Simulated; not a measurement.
## Relaxing ReF

Theory: DFT PBE, scalar-relativistic, plane waves, PAW. Cutoff 420 eV, Γ-centred k mesh, Gaussian smearing, no spin polarisation in the final step.

ReF was placed on the MnP structure type (Pnma, No. 62), with Re in place of Mn, F in place of P, at a guessed volume.

```yaml
crystal:
  lattice:
    - [5.10533, 0.00000, 0.00000]
    - [0.00000, 3.07970, 0.00000]
    - [0.00000, 0.00000, 5.74205]
  atoms:
    - { symbol: Re, position: [0.99500, 0.75000, 0.20000] }
    - { symbol: Re, position: [0.00500, 0.25000, 0.80000] }
    - { symbol: Re, position: [0.50500, 0.25000, 0.70000] }
    - { symbol: Re, position: [0.49500, 0.75000, 0.30000] }
    - { symbol: F, position: [0.81000, 0.75000, 0.57000] }
    - { symbol: F, position: [0.19000, 0.25000, 0.43000] }
    - { symbol: F, position: [0.69000, 0.25000, 0.07000] }
    - { symbol: F, position: [0.31000, 0.75000, 0.93000] }
```

Steps on the 4×6×4 mesh (8 atoms). 12 of 60 steps are shown, and the free energy counts from the last. Trial steps that were taken back and renewals of the plane-wave basis can be among the rows.

```tsv
step	ΔF (meV/atom)	V (Å³/atom)	P (GPa)	largest force component (eV/Å)
1	1254.6	11.29	38.45	3.286
6	235.6	13.30	-1.02	0.228
12	183.8	13.92	-0.14	0.293
17	176.7	13.74	0.02	0.007
22	127.2	16.19	-2.14	0.478
28	102.1	15.65	0.14	0.017
33	61.8	17.38	0.03	0.020
39	46.6	18.63	0.08	0.078
44	25.1	19.18	0.17	0.273
49	19.3	19.31	0.04	0.086
55	2.0	19.61	-0.10	0.025
60	0.0	19.62	0.16	0.021
```

Steps on the 6×12×4 mesh (8 atoms). 7 of 10 steps are shown, and the free energy counts from the last.

| step | ΔF (meV/atom) | V (Å³/atom) | P (GPa) | largest force component (eV/Å) |
| --- | --- | --- | --- | --- |
| 1 | 2.2 | 19.62 | 0.27 | 0.395 |
| 2 | 4.5 | 19.79 | -0.04 | 0.432 |
| 3 | 0.8 | 19.66 | 0.02 | 0.063 |
| 4 | 0.3 | 19.60 | -0.03 | 0.042 |
| 5 | -0.3 | 19.43 | 0.03 | 0.022 |
| 8 | 0.0 | 19.41 | -0.05 | 0.002 |
| 10 | 0.0 | 19.36 | 0.00 | 0.002 |

A final relaxation ran on a 8×12×4 mesh. The relaxed crystal, Pnma (No. 62):

Space group Pnma (No. 62). a = 5.491 Å, b = 2.958 Å, c = 9.536 Å, α = 90.00°, β = 90.00°, γ = 90.00°
| atom | site | symmetry | x | y | z |
| --- | --- | --- | --- | --- | --- |
| Re | 4c | .m. | 0.0261 | 0.7500 | 0.0877 |
| F | 4c | .m. | 0.7533 | 0.7500 | 0.7770 |

For ReF, the volume per atom is 19.36 Å³, the density is 8.80 g/cm³ and the energy over the elements is -0.160 eV/atom. The gap on the 8×12×4 mesh is 0.27 eV.

The zero of energy is the elements' standard structures at the same level (F₂ as a molecule); no fitted shifts are applied.

The final run used a 8×12×4 mesh on its 8-atom cell and 0.01 eV smearing. Spin–orbit coupling is left out.

Symmetry constrained the relaxation, so the result can be a saddle point.

Cost: 4 runs of about 23 core-minutes in all, on Arm Neoverse V2 (shared hosts).